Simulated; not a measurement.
# Li2CuO2: the cost of one run

Computed with an electronic-structure code (DFT PBE, scalar-relativistic, plane waves, PAW, unless a step's input says otherwise).

### 1 The starting structure

It takes space group Immm (No. 71, orthorhombic). Conventional cell: a = 2.860 Å, b = 3.654 Å, c = 9.377 Å, α = 90.00°, β = 90.00°, γ = 90.00°. Li (site symmetry mm2) is surrounded by 4 O at 1.94 to 1.97 Å. Around Cu (site symmetry mmm) lie 4 O at 1.96 Å. O (site symmetry mm2) is surrounded by 4 Li at 1.94 to 1.97 Å and 2 Cu at 1.96 Å.

Coordinates:

```
CELL_PARAMETERS angstrom
-1.43011 1.82724 4.68870
1.43011 -1.82724 4.68870
1.43011 1.82724 -4.68870
ATOMIC_POSITIONS crystal
Li 0.78690 0.28690 0.50000
Li 0.21310 0.71310 0.50000
Cu 0.50000 0.00000 0.50000
O 0.35770 0.35770 0.00000
O 0.64230 0.64230 0.00000
```

(A quick probe on a coarse mesh, which set the mesh and smearing, is not shown.)

### 3 Full relaxation

File input.yaml:

```yaml
crystal:
  lattice:
    - [-1.43011, 1.82724, 4.6887]
    - [1.43011, -1.82724, 4.6887]
    - [1.43011, 1.82724, -4.6887]
  atoms:
    - { symbol: Li, position: [0.7869, 0.2869, 0.5] }
    - { symbol: Li, position: [0.2131, 0.7131, 0.5] }
    - { symbol: Cu, position: [0.5, 0.0, 0.5], spin: 0.64 }
    - { symbol: O, position: [0.3577, 0.3577, 0.0], spin: 0.21 }
    - { symbol: O, position: [0.6423, 0.6423, 0.0], spin: 0.21 }
basis:
  ecutwfc: 420
kpoints:
  mp_grid: { grid: [16, 16, 16] }
hamiltonian:
  xc: pbe
scf:
  occupations: { method: gaussian, width: 0.1 }
output:
  forces: true
  stress: true
  eigenvalues: true
  populations: true
magnetization:
  spin_polarized: true
relax:
  adjacent_minimum: "off"
  f_tol: 0.01
  max_steps: 80
  cell: { stress_tol: 0.05 }
```

On the command line:

```sh
$ dft run input.yaml --threads 1 --pin off --max-ram 2560MiB --backend cpu --events-out ev --progress --plain --runs-dir out
```

What time and memory should one allow on 1 thread of Arm Neoverse V1, shared host?

About 13 min, with a peak of 1.3 GiB.
